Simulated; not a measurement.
These are results of an electronic-structure code, DFT PBE, scalar-relativistic, plane waves, PAW, not measurements. All cells share a 420 eV cutoff and Γ-centred k meshes spaced at most about 0.3 Å⁻¹ (about 0.25 or finer for metals, 2π included). Collinear spin in cells that started with moments and kept them past the coarse steps, no spin elsewhere.

Temperature and zero-point effects are left out. All come from trial cells, and lower structures may exist.

**Question.** These unrelaxed guesses for MoBrF₃ are each relaxed within their symmetry. Order them by the energy at which they end, lowest first.
1.

```
CELL_PARAMETERS angstrom
4.14527 0.00000 0.00000
0.00000 4.14527 0.00000
0.00000 0.00000 4.41179
ATOMIC_POSITIONS crystal
Mo 0.50000 0.50000 0.53820
Br 0.00000 0.00000 0.00000
F 0.50000 0.50000 0.11300
F 0.50000 0.00000 0.61500
F 0.00000 0.50000 0.61500
```

2.

```
CELL_PARAMETERS angstrom
4.33121 0.00000 0.00000
0.00000 4.33121 0.00000
0.00000 0.00000 4.33121
ATOMIC_POSITIONS crystal
Mo 0.50000 0.50000 0.50000
Br 0.00000 0.00000 0.00000
F 0.50000 0.50000 0.00000
F 0.00000 0.50000 0.50000
F 0.50000 0.00000 0.50000
```

**Answer.** 1 (ends in P4mm, 0 meV/atom), 2 (ends in Pm-3m, cubic perovskite type, 147 meV/atom).

Weakly bound directions are ill-defined at this level, which has no dispersion term (P4mm), and this can change margins and order among such cells. Another magnetic order may lie lower. Cells relaxed within their symmetry can be saddle points. Some candidate types were left out of the draw beforehand, so a known form may be missing.

Of two of the runs behind this (PBE cell relaxation; inputs of 5 atoms), the shorter needed 26 s of wall time and the longer 71 s, on one thread of Intel Xeon 6975P-C (Granite Rapids). Launch command: `dft run input.yaml --threads 1 --pin off --max-ram 2560MiB --backend cpu --events-out ev --progress --plain --runs-dir out`. The hosts were shared, so the times are rough. The program was a development build.
